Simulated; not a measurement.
**Relaxing an invented Mg2Si3N3 structure**

Theory: DFT PBE, scalar-relativistic, plane waves, PAW. Cutoff 420 eV, Gaussian smearing, Γ-centred meshes. Cell and atoms relax first on a coarse mesh, the cell is then made exact in the group found at 0.06 to 0.08 Å, and last on a converged mesh; the steps can't lower the symmetry of their start. No spin polarisation.

The guess for Mg2Si3N3 was proposed by analogy with related compounds (P-62m, No. 189). Its size is a guess.

```cif
data_structure
_symmetry_space_group_name_H-M 'P 1'
_symmetry_Int_Tables_number 1
_cell_length_a 6.1500
_cell_length_b 6.1500
_cell_length_c 3.2000
_cell_angle_alpha 90.000
_cell_angle_beta 90.000
_cell_angle_gamma 120.000
_cell_volume 104.82
loop_
_atom_site_label
_atom_site_type_symbol
_atom_site_fract_x
_atom_site_fract_y
_atom_site_fract_z
_atom_site_occupancy
Mg1 Mg 0.66667 0.33333 0.00000 1
Mg2 Mg 0.33333 0.66667 0.00000 1
Si1 Si 0.00000 0.24000 0.00000 1
Si2 Si 0.76000 0.76000 0.00000 1
Si3 Si 0.24000 0.00000 0.00000 1
N1 N 0.00000 0.40000 0.50000 1
N2 N 0.60000 0.60000 0.50000 1
N3 N 0.40000 0.00000 0.50000 1
```

Formation energies are uncorrected and refer to the elements' standard structures at the same level (N₂ as a molecule).

Question: What does it relax into?

Answer: The symmetry stays P-62m (No. 189). The volume per atom shrinks by 5.0 %, from 13.1 to 12.5 Å³. The shortest distance goes from 1.88 Å (Si–N) to 1.82 Å (Si–N). The ratio c/a of the conventional cell changes by a factor of 0.81. Conventional cell: a = 6.479 Å, c = 2.741 Å. Mg is surrounded by 6 N at 2.43 Å, 3 Si at 2.68 Å and 2 Mg at 2.74 Å; around Si lie 2 N at 1.82 Å, 2 Si at 2.29 Å and 2 Mg at 2.68 Å; N is surrounded by 2 Si at 1.82 Å and 4 Mg at 2.43 Å.

```cif
data_structure
_symmetry_space_group_name_H-M 'P-62m'
_symmetry_Int_Tables_number 189
_cell_length_a 6.4787
_cell_length_b 6.4787
_cell_length_c 2.7405
_cell_angle_alpha 90.000
_cell_angle_beta 90.000
_cell_angle_gamma 120.000
_cell_volume 99.62
loop_
_atom_site_label
_atom_site_type_symbol
_atom_site_symmetry_multiplicity
_atom_site_Wyckoff_symbol
_atom_site_fract_x
_atom_site_fract_y
_atom_site_fract_z
_atom_site_occupancy
Mg1 Mg 2 c 0.66667 0.33333 0.00000 1
Si1 Si 3 f 0.00000 0.20395 0.00000 1
N1 N 3 g 0.00000 0.38854 0.50000 1
```

Question: Give its energy and gap.

Answer: The formation energy is −0.24 eV/atom. The gap on the 6×6×12 mesh of the 8-atom cell is 0 eV (a metal).

The last run used Gaussian smearing of 0.10 eV. An odd number of electrons in the primitive cell allows no gap without spin; a larger cell or a magnetic state could open one. A structure relaxed within its symmetry needn't be a true minimum. Another cell of the same search, in Cm, lies 212 meV/atom lower, so this cell isn't the stable form at this level.

Wall times with 8 atoms in the input, where recorded: PBE single point (2 runs), 13 to 14 s each; PBE cell relaxation (4 runs), 22 to 98 s each. They ran on one thread of Intel Xeon Platinum 8375C (Ice Lake). Launch command: `dft run input.yaml --threads 1 --pin off --max-ram 2560MiB --backend cpu --events-out ev --progress --plain --runs-dir out`. Each time covers all that its run computed. The hosts were shared, so the times are rough. The program was a development build.
